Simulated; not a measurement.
The calculation used DFT PBE, scalar-relativistic, plane waves, PAW. All cells share a 420 eV cutoff and Γ-centred k meshes spaced about 0.3 Å⁻¹ or finer (0.25 for metals, 2π included). No spin polarisation.

Temperature and zero-point effects are left out.

Two relaxed structures of Yb2TiZnC2:

1. Space group P4/mmm (No. 123), tetragonal, a = 4.935 Å, c = 4.095 Å. Around Yb lie 4 C at 2.47 Å, 4 Ti at 3.21 Å, 4 Zn at 3.21 Å, 4 Yb at 3.49 Å and 2 Yb at 4.10 Å; around Ti lie 2 C at 2.05 Å and 8 Yb at 3.21 Å; Zn has 2 C at 2.05 Å and 8 Yb at 3.21 Å; around C on its first site lie 2 Ti at 2.05 Å and 4 Yb at 2.47 Å; C on its second site is surrounded by 2 Zn at 2.05 Å and 4 Yb at 2.47 Å.

2. Space group P4/mmm (No. 123), tetragonal, a = 4.066 Å, c = 6.588 Å. Around Yb lie 4 C at 2.54 Å, 1 Yb at 3.04 Å, 4 Ti at 3.25 Å, 4 Zn at 3.38 Å, 1 Yb at 3.55 Å and 4 Yb at 4.07 Å; Ti is surrounded by 4 C at 2.03 Å, 8 Yb at 3.25 Å and 2 Zn at 3.29 Å; Zn is surrounded by 2 Ti at 3.29 Å and 8 Yb at 3.38 Å; C has 2 Ti at 2.03 Å and 4 Yb at 2.54 Å.

Question: Which is lower in energy, and by how much?

Answer: Cell 2 is lower, by 98 meV/atom. Cell 1 has space group P4/mmm (No. 123), 16.6 Å³/atom and no gap on its mesh; cell 2 has space group P4/mmm (No. 123), 18.2 Å³/atom and no gap. Counting C atoms around Ti, Yb and Zn (those within 1.25 times the shortest such distance or 1.15 times the sum of covalent radii; the shortest distance is added where it is long for a bond), cell 1 has Yb 4, Ti 2, Zn 2 and cell 2 has Yb 4, Ti 4, Zn 8 from 3.9 Å. The lower one is the more open, so pressure narrows the difference. Both come from trial cells of a structure search, whose lowest cell (P-3m1, 16.3 Å³/atom) lies 164 meV/atom below the lower of the two.

The 4f shell of Yb is treated without a Hubbard U. Trial moments fell under 0.15 μB along the way in P4/mmm; another start might hold them. Cells relaxed within their symmetry can be saddle points. Some types were kept out of the candidates beforehand, so the set may lack a known form.

Wall-clock times with 6 atoms in the input, where recorded: PBE single point (2 runs), 1.8 to 2 min each; PBE cell relaxation (3 runs), 2.3 to 4.3 min each. They ran on one thread of Arm Neoverse N1. Launch command: `dft run input.yaml --threads 1 --pin off --max-ram 2560MiB --backend cpu --events-out ev --progress --plain --runs-dir out`. The times give a sense of scale, and aren't a controlled comparison. The hosts were shared, and the program was a development build.
